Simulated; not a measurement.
Cu Kα1 powder pattern (kinematic, no thermal factors).
```
2θ (°)  relative intensity  assignment
 31.98                 100       1 1 1
 37.09                  77       2 0 0
 53.46                  53       2 2 0
 63.66                  44       3 1 1
 66.86                  18       2 2 2
 79.00                   8       4 0 0
 87.76                  20       3 3 1
```

The pattern is computed from a structure relaxed with DFT PBE, scalar-relativistic, plane waves, PAW, and for the lanthanide a 4f-in-core norm-conserving potential. No spin polarisation. Its elements are O, Tb.

Q: Give the structure.

A: TbO.
Space group Fm-3m (No. 225). a = 4.844 Å, b = 4.844 Å, c = 4.844 Å, α = 90.00°, β = 90.00°, γ = 90.00°
```json
{"atom": "Tb", "site": "4a", "symmetry": "m-3m", "x": "0.0000", "y": "0.0000", "z": "0.0000"}
{"atom": "O", "site": "4b", "symmetry": "m-3m", "x": "0.5000", "y": "0.0000", "z": "0.0000"}
```

A pattern alone doesn't exclude other cells with like lines; this is the one computed.

It was reached by relaxing an invented guess, and it needn't be the stable form of this composition.

The lanthanide is trivalent by construction, without f bands, f moments or other valences.

Wall time of the runs with 2 atoms in the input, where recorded: PBE single point, 30 s; PBE cell relaxation, 53 s. They ran on one thread of Arm Neoverse V1. Launch command: `dft run input.yaml --threads 1 --pin off --max-ram 2560MiB --backend cpu --events-out ev --progress --plain --runs-dir out`. This isn't a like-for-like benchmark. The hosts were shared, and the program was a development build.
